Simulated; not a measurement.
An input:

```yaml
crystal:
  lattice:
    - [-3.2789607029, 3.2796321846, 1.7716474141]
    - [3.2796321846, -3.2789607029, 1.7716474141]
    - [3.2788919712, 3.2788919712, -1.7704175939]
  atoms:
    - { symbol: Ca, position: [0.9999559558, 4.40442e-05, 1.0] }
    - { symbol: Ca, position: [0.7500440442, 0.2499559558, 0.5] }
hamiltonian:
  xc: lda
  pseudopotentials:
    kind: paw_fr
    paw:
      Ca: "pseudopotentials/Ca.paw"
basis:
  ecutwfc: 420
  fft_grid_basis: typed
kpoints:
  mp_grid: { grid: [10, 10, 7], shift: [0, 0, 0] }
magnetization:
  noncollinear: true
  spin_orbit: true
scf:
  occupations: { method: fermi_dirac, width: 0.1 }
```

and its output:

```
Warning: the record states the generating functional pbe (its physics header spells it `PBE`), which answers neither for hamiltonian.xc's functional nor for the lda family's — results may be inconsistent (PPs are generated against a specific XC)
Engine: dft, aarch64-unknown-linux-gnu
Pseudopotentials: kind: paw_fr
Pseudopotential: Ca, paw_fr, valence charge 10, recommended cutoff 420 eV (normal) 
Functional definition: SPW92
  exchange = slater_x
  correlation = pw_c
non-collinear run that drives no moment, with spin-orbit: no starting moment large enough to seed its density (crystal.atoms[].spin), no starting occupations that ask for one, no magnetisation constraint and no magnetic field, so the semilocal B_xc is pinned to zero
Crystal: 2 atoms, lattice volume = 76.206 Å³
Basis set: ecut = 420 eV, 1501 PW (Γ)
Bands: 28, of which v1, the nominal top of the filled ones, is band 20 counted from 1 (19 counted from 0)
Symmetry: 4 space group operations + 4 with time reversal
Magnetic group: BNS 15.86 (UNI 93), of the structure as read, at distance tolerance 4.2e-5 Å
k-points: 196 of 700
Projection manifold: j_resolved (fully-relativistic pseudo-atomic orbitals)
Non-local potential: Ca, projectors of the file, l = 0: 3, l = 1: 4, l = 2: 4
PAW form: soft (Blöchl's): semilocal exchange-correlation on the pseudo side does not see the compensation charge
PAW frozen core: Ca, regenerated for the run's functional, and the local potential with it (the file was generated under x = pbe(κ = 0.804, μ = 0.2195149727645171), c = pbe(β = 0.06672455060314922))
PAW one-centre angular grid: Ca, 110 points (default); XC on 64 Gauss nodes
Initial density: superposition of atomic densities (chi_scale 0.1, normalization cell)
Initial wavefunctions: pseudopotential atomic-orbital guess
Functional: x = slater, c = lda
SCF iter   1: F=—  HF=-3544.810615 eV  |F-HF|=—  |Δ(HF+E_count)|=         —  Δρ=7.49e-3  dr2=4.11e-2  dr2_m=0.00e0 (ungated)  ethr=3.10e-3  |M|=0.00e0 ∫|m|=0.00e0 μB  |m|>n=0.0e0 m-floor=0.0e0 τ_xc=0.0e0  β_m=0.30  ⟨swp⟩=8.9  Hψ=15714  notcnv=0
spin=Noncollinear: Kerker preconditioning applied to the charge; magnetization (m_x, m_y, m_z) channels mix plain (no charge-response kernel on spin).
SCF iter   2: F=—  HF=-3544.813418 eV  |F-HF|=—  |Δ(HF+E_count)|=   2.80e-3  Δρ=5.89e-3  dr2=2.58e-2  dr2_m=0.00e0 (ungated)  ethr=2.05e-4  |M|=0.00e0 ∫|m|=0.00e0 μB  |m|>n=0.0e0 m-floor=0.0e0 τ_xc=0.0e0  β_m=0.65  ⟨swp⟩=1.1  Hψ=3548  notcnv=0
SCF iter   3: F=—  HF=-3544.817327 eV  |F-HF|=—  |Δ(HF+E_count)|=   3.91e-3  Δρ=1.18e-3  dr2=1.99e-3  dr2_m=0.00e0 (ungated)  ethr=1.29e-4  |M|=0.00e0 ∫|m|=0.00e0 μB  |m|>n=0.0e0 m-floor=0.0e0 τ_xc=0.0e0  β_m=0.82  ⟨swp⟩=2.6  Hψ=4120  notcnv=0
SCF iter   4: F=—  HF=-3544.817219 eV  |F-HF|=—  |Δ(HF+E_count)|=   1.08e-4  Δρ=3.41e-4  dr2=1.01e-4  dr2_m=0.00e0 (ungated)  ethr=9.93e-6  |M|=0.00e0 ∫|m|=0.00e0 μB  |m|>n=0.0e0 m-floor=0.0e0 τ_xc=0.0e0  β_m=0.91  ⟨swp⟩=1.7  Hψ=2953  notcnv=0
SCF iter   5: F=—  HF=-3544.817189 eV  |F-HF|=—  |Δ(HF+E_count)|=   3.06e-5  Δρ=8.76e-5  dr2=1.24e-5  dr2_m=0.00e0 (ungated)  ethr=5.04e-7  |M|=0.00e0 ∫|m|=0.00e0 μB  |m|>n=0.0e0 m-floor=0.0e0 τ_xc=0.0e0  β_m=0.96  ⟨swp⟩=1.8  Hψ=3017  notcnv=0
SCF iter   6: F=—  HF=-3544.817260 eV  |F-HF|=—  |Δ(HF+E_count)|=   7.18e-5  Δρ=1.61e-5  dr2=2.25e-7  dr2_m=0.00e0 (ungated)  ethr=6.18e-8  |M|=0.00e0 ∫|m|=0.00e0 μB  |m|>n=0.0e0 m-floor=0.0e0 τ_xc=0.0e0  β_m=0.98  ⟨swp⟩=2.0  Hψ=3272  notcnv=0
SCF iter   7: F=-3544.817260 eV  HF=-3544.817260 eV  |F-HF|=9.00e-11  |Δ(HF+E_count)|=   2.89e-8  Δρ=3.06e-6  dr2=6.20e-9  dr2_m=0.00e0 (ungated)  ethr=5.00e-10  |M|=0.00e0 ∫|m|=0.00e0 μB  |m|>n=0.0e0 m-floor=0.0e0 τ_xc=0.0e0  ⟨swp⟩=2.6  Hψ=5652  notcnv=0
SCF 1 converged in 7 iterations: F = -3544.817260 eV  dr2 = 6.20e-9
SCF converged after 7 iterations
Magnetization: |M| = 0.0000 μB,  M = (+0.0000, +0.0000, +0.0000) μB
Absolute magnetization: 0.0000 μB (∫|m|)
  site 0: m = (+0.0000, +0.0000, +0.0000) μB, |m| = 0.0000 μB  (R = 1.40 Å)
  site 1: m = (+0.0000, +0.0000, +0.0000) μB, |m| = 0.0000 μB  (R = 1.40 Å)
Free energy (F): -3544.817260 eV
Harris-Foulkes:  -3544.817260 eV  (|F-HF|=9.00e-11)
Internal energy: -3544.722451 eV  (E = F + TS)
E sigma→0 (E₀):  -3544.769856 eV
Entropy (-TS):   -0.094810 eV (-47.405 meV/atom)
Fermi energy:    5.345787 eV
--- Per-component energies (eV) ---
  E_band       = -336.026145
  E_kinetic    = 552.573473
  E_local      = -1663.211399  (includes V_loc(G=0)·N_el)
  E_nonlocal   = 134.738202
  E_hartree    = 554.447894
  E_xc         = -268.162473
  E_vxc        = -337.027148  (∫ρ·V_xc dr)
  E_paw        = -1632.578234  (= ΣΔE_a)
  E_vpaw       = -131.995753  (= ΣTr[D̂ρ^β])
  E_aug_tail   = -0.000010  (compensation charges beyond the density's cutoff)
  E_ewald      = -1223.097654
  E_core_change = 0.567749  (= ΣΔE_core)
  E_smearing   = -0.094810  (= −TS)
  E_closure    = 0.000000  (closes the sum)
  Σ components = -3544.817260   (vs F -3544.817260, Δ=0.00e0)
```

Run time: the run behind this (2 atoms in its input) took 18 s on 2 threads (processor not recorded). The program was a development build.
